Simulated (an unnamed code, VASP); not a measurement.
**MgF2 in VASP and in the unnamed code**

```
CELL_PARAMETERS angstrom
0.00000 4.34411 4.34411
4.34411 0.00000 4.34411
4.34411 4.34411 0.00000
ATOMIC_POSITIONS crystal
Mg 0.50000 0.50000 0.50000
Mg 0.75000 0.75000 0.75000
F 0.12500 0.62500 0.62500
F 0.62500 0.12500 0.62500
F 0.62500 0.62500 0.12500
F 0.62500 0.62500 0.62500
```

Alike in both runs: functional PBE; k mesh 6 × 6 × 6; occupations gaussian, width 0.02 eV; no spin polarisation.

The unnamed code relaxed the structure, and its values are those at the end. VASP's run is a single point on that final structure, the one shown.

|  | VASP | unnamed code |
| --- | --- | --- |
| version | VASP 6.6.1 | unnamed code |
| potentials or method | VASP PAW PBE potentials, release 64 (Mg, F) | scalar-relativistic, plane waves, PAW |
| plane-wave cutoff (eV) | 520 | 420 |
| valence electrons in the cell | 32 | 48 |

|  | VASP | unnamed code | unnamed code less VASP |
| --- | --- | --- | --- |
| gap on the k mesh at the Fermi level (eV) | 6.45 | 6.48 | +0.023 |
| least direct gap on the mesh (eV) | 6.45 | 6.48 | +0.022 |
| pressure (GPa) | -0.2 | 0.0 | +0.26 |

The two sets of potentials don't hold the same shells in valence.

A k mesh can miss the band edges. As with any semilocal functional, this PBE gap is likely too small.

Cost of the runs:

|  | VASP | unnamed code |
| --- | --- | --- |
| wall time | not given | 36 s |
| run on | 1 core | 1 thread |
| processor | Intel Xeon 6975P-C (Granite Rapids) | AMD EPYC 7R43 (Zen 3) |
| launch command | `mpirun -np 1 vasp_std > vasp.out` | `dft run input.yaml --threads 1 --pin off --max-ram 2048MiB --backend cpu --events-out ev --progress --plain --runs-dir out` |

Each time is that of a single run on a host shared with other jobs, which can slow it. The unnamed code's time covers its whole relaxation, of 7 steps. The unnamed code was a development build. These times show the scale of the cost.
